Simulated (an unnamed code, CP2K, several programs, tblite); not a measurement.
Energy against volume for Al2SbP, ordered on the zincblende lattice (R3m) with 4 atoms a cell, at fixed shape and fractional coordinates, computed by several methods (PBE and r2SCAN, where shown, with plane waves in the unnamed code); the cell shown is that of r2SCAN. With free coordinates or axes held, a curve is too stiff, and on another method's shape its minimum isn't the method's own volume. The symmetry is R3m (No. 160, trigonal); conventional cell a = 4.115 Å, c = 20.257 Å, 24.76 Å³ an atom. P has 4 Al at 2.37–2.47 Å; Sb has 4 Al at 2.59–2.66 Å; Al has 3 P at 2.47 Å and 1 Sb at 2.66 Å; Al has 1 P at 2.37 Å and 3 Sb at 2.59 Å. The cell comes from a prototype generator: it can be a known phase or a hypothetical one. Spin polarisation is off. Energies count from each curve's lowest point; fits are third-order Birch-Murnaghan.

```yaml
crystal:
  lattice:
    - [2.05769, 1.18801, 6.75227]
    - [-2.05769, 1.18801, 6.75227]
    - [0.00000, -2.37601, 6.75227]
  atoms:
    - { symbol: P, position: [0.99962, 0.99962, 0.99962] }
    - { symbol: Sb, position: [0.50115, 0.50115, 0.50115] }
    - { symbol: Al, position: [0.63239, 0.63239, 0.63239] }
    - { symbol: Al, position: [0.11685, 0.11685, 0.11685] }
```

Q: PBE/SZV (CP2K), on the shape of the cell shown, gives
```
V (Å³/atom)  E (meV/atom)
     21.788        192.90
     23.274         73.42
     24.759         14.28
     26.245          0.00
     27.730         19.07
```
What equilibrium volume and bulk modulus follow?

A: V₀ = 26.07 Å³ an atom and B₀ = 65 GPa.

Q: GFN1-xTB (tblite), on the shape of the cell shown, as a cluster of 108 atoms at the zone centre, gives
```tsv
V (Å³/atom)	E (meV/atom)
21.788	45.29
23.274	0.00
24.759	3.06
26.245	38.49
27.730	95.57
```
This method gives a far smaller gap than DFT in a full basis, or none.
What equilibrium volume and bulk modulus follow?

A: V₀ = 23.88 Å³ an atom and B₀ = 70 GPa.

PBE, on the shape of its own relaxed cell:
```
V (Å³/atom)  E (meV/atom)
     23.715         20.14
     24.472          4.81
     25.229          0.00
     25.986          4.18
     26.742         15.98
```
V₀ = 25.23 Å³ an atom and B₀ = 63 GPa.

Q: r2SCAN, on the shape of its own relaxed cell, gives
```
V (Å³/atom)  E (meV/atom)
     23.274         21.64
     24.017          5.10
     24.759          0.00
     25.502          4.68
     26.245         17.70
```
What equilibrium volume and bulk modulus follow?

A: V₀ = 24.76 Å³ an atom and B₀ = 70 GPa.

Q: PBE/DZVP (CP2K), on the shape of the cell shown, gives
```csv
V (Å³/atom),E (meV/atom)
21.788,124.71
23.274,35.80
24.759,0.00
26.245,3.21
27.730,34.76
```
What equilibrium volume and bulk modulus follow?

A: V₀ = 25.35 Å³ an atom and B₀ = 63 GPa.

Spin-orbit coupling is left out, which matters wherever the heavy atoms make up the band edges.

Wall time of the runs, where recorded: PBE single point in the unnamed code (5 runs, 4 atoms), 3.3 to 3.7 s each on 2 threads; r2SCAN single point in the unnamed code (5 runs, 4 atoms), 9.1 to 10 s each on 2 threads. They ran on Arm Neoverse V1. The times give a sense of scale, and aren't a controlled comparison. The hosts were shared with other jobs. The unnamed code was a development build.
